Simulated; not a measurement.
The system is CuF2.

```
CELL_PARAMETERS angstrom
2.93669 0.00000 0.00000
-1.46835 2.54325 0.00000
0.00000 0.00000 4.73749
ATOMIC_POSITIONS crystal
Cu 0.00000 0.00000 0.00000
F 0.33333 0.66667 0.25200
F 0.66667 0.33333 0.74800
```

The cell comes from a database or a generator and needn't be the stable form of this composition.

Base run:

```yaml
Program: an electronic-structure code
Functional: LDA
Potentials_or_basis: built-in PAW
Cutoff: 420 eV
Density_cutoff: 1680 eV
k_mesh: 10 × 10 × 6
Occupations: fermi-dirac, width 0.05 eV
Spin: no spin polarisation
Hubbard_terms: Cu d U = 6 eV
```

Its results: band gap on the k mesh none (metal or under the smearing width); pressure -8.0 GPa; largest force 1.152 eV/Å.

Q: The run is repeated on the same cell with these changes: hubbard terms from Cu d U = 6 eV to Cu d U = 2 eV. What comes out?

A: Band gap on the k mesh none (metal or under the smearing width); pressure -9.2 GPa; largest force 1.383 eV/Å.

Caveats: an odd number of electrons without spin polarisation forces a metal; a magnetic or distorted state may lie lower; the run has no spin polarisation; U without spin polarisation on a metal has little footing; the PAW data sets come from PBE, with cores solved anew for the run's functional, which leaves a small shift of forces and pressure; the density of states is complete only up to the lowest level of the last band computed.

Not every run made on this cell is shown here.

Timing: of two timed runs behind this (inputs of 3 atoms), the shorter took 4.7 s of wall time and the longer 4.8 s, on 2 threads of AMD EPYC 7R43 (Zen 3). Launch command: `dft run input.yaml --threads 2 --pin off --max-ram 5632MiB --backend cpu --events-out ev --progress --plain --runs-dir out`. The hosts were shared, and the program was a development build.
